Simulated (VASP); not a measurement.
# Settings for SrO: Born charge from the Berry-phase polarisation

SrO, Fm-3m (no. 225), 2 atoms in the cell. PBEsol, Born charge from Berry-phase polarisation; PAW potentials Sr_sv, O (PBE set). VASP 6.6.1.

Wanted: Born charge by displacement within 0.02 e.

Geometry: relaxed with this functional.

The series start from k mesh: 8x8x8; Displacement (Å): 0.02; Plane-wave cutoff (eV): 520; SCF threshold (eV): 1e-7; Precision mode: Accurate. Each series keeps the choices made before it, and each single choice may use up half of a tolerance. Times cover all steps of a run.

## k mesh

| k mesh | Born charge by displacement (e) |
|---|---|
| 4x4x4 | 2.459 |
| 6x6x6 | 2.457 |
| 8x8x8 | 2.458 |
| 10x10x10 | 2.458 |
| 14x14x14 (reference) | 2.458 |

Chosen: 4x4x4, the loosest value from which every tighter one stays within half of the tolerance.

## Displacement (Å)

| Displacement (Å) | Born charge by displacement (e) | Time (s) |
|---|---|---|
| 0.02 | 2.459 | 20 |
| 0.005 | 2.460 | 15 |
| 0.05 | 2.459 | 14 |
| 0.1 | 2.458 | 15 |

Chosen: 0.02; no other choice that stays within half of the tolerance saves 30 % of the time.

## Plane-wave cutoff (eV)

| Plane-wave cutoff (eV) | Born charge by displacement (e) | Time (s) |
|---|---|---|
| 320 | 2.455 | 9.4 |
| 400 | 2.461 | 14 |
| 460 | 2.460 | 16 |
| 520 | 2.459 | 20 |
| 640 (reference) | 2.459 | 20 |

Chosen: 320.

## SCF threshold (eV)

| SCF threshold (eV) | Born charge by displacement (e) | Time (s) |
|---|---|---|
| 1e-6 | 2.455 | 12 |
| 1e-7 | 2.455 | 9.4 |
| 1e-8 (reference) | 2.455 | 9.6 |

Chosen: 1e-6.

## Precision mode

| Precision mode | Born charge by displacement (e) | Time (s) |
|---|---|---|
| Accurate | 2.455 | 12 |
| Normal | 2.455 | 5.2 |
| Single | 2.456 | 8.2 |

Chosen: Normal, the fastest of those that stay within half of the tolerance.

## All choices together

| Input | Born charge by displacement (e) |
|---|---|
| program defaults, k mesh 6x6x6 (naive) | no result |
| chosen settings | 2.455 |
| reference settings throughout | 2.458 |

The tolerance is met.

## The input

INCAR:
```
ALGO = Normal
DIPOL = 0.127 0.213 0.319
EDIFF = 1E-6
ENCUT = 320
GGA = PS
ISMEAR = 0
KPAR = 1
LASPH = True
LCALCPOL = True
LCHARG = False
LREAL = False
LWAVE = False
NELM = 120
PREC = Normal
SIGMA = 0.02
```

KPOINTS:
```
Automatic mesh
0
Gamma
  4 4 4
  0 0 0
```

POSCAR.step1:
```
OSr
 1.0000000000000000
     0.0000000000000000    2.5663000000000000    2.5663000000000000
     2.5663000000000000    0.0000000000000000    2.5663000000000000
     2.5663000000000000    2.5663000000000000    0.0000000000000000
 Sr  O
   1   1
Direct
  0.4961033394381016  0.4961033394381016  0.5038966605618984
  0.0000000000000000  0.0000000000000000 -0.0000000000000000
```

POSCAR.step2:
```
OSr
 1.0000000000000000
     0.0000000000000000    2.5663000000000000    2.5663000000000000
     2.5663000000000000    0.0000000000000000    2.5663000000000000
     2.5663000000000000    2.5663000000000000    0.0000000000000000
 Sr  O
   1   1
Direct
  0.5038966605618984  0.5038966605618984  0.4961033394381015
  0.0000000000000000  0.0000000000000000 -0.0000000000000000
```

Commands (each step's output is kept before the next begins):
```
cat potpaw_PBE.64/Sr_sv/POTCAR potpaw_PBE.64/O/POTCAR > POTCAR
cp POSCAR.step1 POSCAR
mpirun -np 2 vasp_std > vasp.out
rm WAVECAR CHG
cp POSCAR.step2 POSCAR
mpirun -np 2 vasp_std > vasp.out
```

Limits: the cell was relaxed beforehand at a higher cutoff and on a dense mesh; whether these settings would do for relaxing it wasn't tried.

The chosen input took VASP 6.6.1 5.2 s on 2 cores (Intel Xeon Platinum 8259CL @ 2.50GHz (Skylake/Cascade Lake)), a shared host.

## An input that fails: wide smearing, so the filled bands are not separate

VASP's message: The calculation of the macroscopic polarization by means of the Berry-phase expressions (LCALCPOL=.TRUE.) requires your system to be insulating. This does not seem to be the case. VASP will skip this part of your ….

Changes against the starting input:
```
(all steps)
- ISMEAR = 0
- SIGMA = 0.02
+ ISMEAR = -1
+ SIGMA = 1.0
```
